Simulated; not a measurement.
Computed with an electronic-structure code (plane waves, PAW, 420 eV cutoff): PBEsol, scalar-relativistic, no spin polarisation, Γ-centred 10×10×10 mesh, 0.05 eV Gaussian smearing; PAW files: the program's generated set soft_2.

A crystal of composition XP, relaxed at this level of theory, gives this pattern between 10° and 80°.

Cu Kα1 powder pattern (kinematic, no thermal factors).
```tsv
2θ (°)	relative intensity
27.55	45
31.91	100
45.76	71
54.24	22
56.87	24
66.71	11
73.62	9
75.86	31
```

Which lattice and cell does the pattern come from?

Cubic, space group Fm-3m (No. 225), a = 5.604 Å, b = 5.604 Å, c = 5.604 Å, α = 90.00°, β = 90.00°, γ = 90.00°. The line positions fix the lattice at most, not the space group, and lines under 1 % of the strongest aren't listed; this is the group of the computed cell.

The calculation on XP, where X is one element, gave:

```
Band gap                                              : zero (metallic)
Density of states at the Fermi level                  : 0.10 states/(eV·atom) (so small a value isn't resolved on this mesh)
Formation energy from the elements (0 K, uncorrected) : -1.69 eV/atom
Bulk modulus (Birch–Murnaghan)                        : 90 GPa
Pressure derivative B0′                               : 4.3
```

Sites: X on 4b, P on 4a.

Which element is X?
A. Rb
B. Nb
C. Sr
D. Y

D. X is Y, so the compound is YP.

The start was a prototype's sites filled with these elements; the Crystallography Open Database holds the compound in this structure.

Time and hardware: 5 of the runs behind this (PBEsol single point; inputs of 2 atoms) needed 1.1 to 3.5 s of wall time each (median 1.1 s), on 4 threads (processor not recorded). Launch command: `dft run input.yaml --threads 4 --pin off --max-ram 4096MiB --backend cpu --events-out ev --progress --plain --runs-dir out`. The program was a development build.
